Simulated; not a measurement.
Theory: DFT PBE, scalar-relativistic, plane waves, PAW. All cells share a 420 eV cutoff and Γ-centred k meshes spaced at most about 0.3 Å⁻¹ (about 0.25 or finer for metals, 2π included). No spin polarisation in the final relaxations.

Temperature and zero-point effects are left out.

Compare these two cells of Si₃C₂, each relaxed at this level.

1.

Space group P-62m (No. 189). a = 4.772 Å, b = 4.772 Å, c = 2.763 Å, α = 90.00°, β = 90.00°, γ = 120.00°
```
atom  site  symmetry       x       y       z
  Si    3f       m2m  0.3598  0.0000  0.0000
   C    2d      -6..  0.3333  0.6667  0.5000
```

2.

Space group Pmm2 (No. 25). a = 2.738 Å, b = 2.816 Å, c = 6.905 Å, α = 90.00°, β = 90.00°, γ = 90.00°
```
atom  site  symmetry       x       y       z
  Si    1b       mm2  0.0000  0.5000  0.2849
  Si    1b       mm2  0.0000  0.5000  0.9302
  Si    1a       mm2  0.0000  0.0000  0.6039
   C    1c       mm2  0.5000  0.0000  0.8696
   C    1d       mm2  0.5000  0.5000  0.4833
```

Task: Which would you expect to be lower, and how large is the difference?

Result: Cell 2 is lower, by 143 meV/atom. Cell 1 has space group P-62m (No. 189), 10.9 Å³/atom and no gap on its mesh; cell 2 has space group Pmm2 (No. 25), 10.6 Å³/atom and no gap. Counting C atoms around Si (those within 1.25 times the shortest such distance or 1.15 times the sum of covalent radii; a slash parts the counts of unlike sites), cell 1 has Si 4 and cell 2 has Si 2/4/6. Cell 2 holds Si–Si pairs (shortest 2.45 Å); in cell 1 the shortest Si–Si distance is 2.65 Å, near bonding range too. Even the lower one lies +0.83 eV/atom against the reference forms of the elements (uncorrected), so neither is stable at this level. Both come from invented guesses. A third cell relaxed alike, in P-3m1, lies 251 meV/atom below the lower of the two.

Cells relaxed within their symmetry can be saddle points.

Cell 2's advantage doesn't come from more Si–C contacts: silicon averages four carbon neighbours in both cells, and the coordinates give each carbon six silicon neighbours. In cell 1 these six contacts are equal and all stretched well beyond a normal Si–C bond. Cell 2 spreads them out, keeping a few close to normal length while others weaken, and adds a Si–Si contact of 2.45 Å, near that of elemental silicon. This uneven sharing probably accounts for much of the 143 meV/atom.

Neither cell achieves the directional sp³ bonding that both elements favour. Even the fourfold silicon in cell 1 has its carbons at the corners of a near-square, all to one side, rather than in a tetrahedron. Such poor orbital overlap fits both the missing gap and the high energy. The ordering therefore ranks two unfavourable frameworks, and the lower P-3m1 cell shows that neither is the ground state of this composition. Against silicon plus tetrahedral SiC, the natural decomposition products, the deficit should be larger still than against the elements.

Cost: 3 of the runs behind this (PBE cell relaxation; inputs of 5 atoms) took 2 to 5.4 min of wall time each, on one thread of Arm Neoverse N1. Launch command: `dft run input.yaml --threads 1 --pin off --max-ram 2560MiB --backend cpu --events-out ev --progress --plain --runs-dir out`. The hosts were shared with other jobs. The program was a development build.
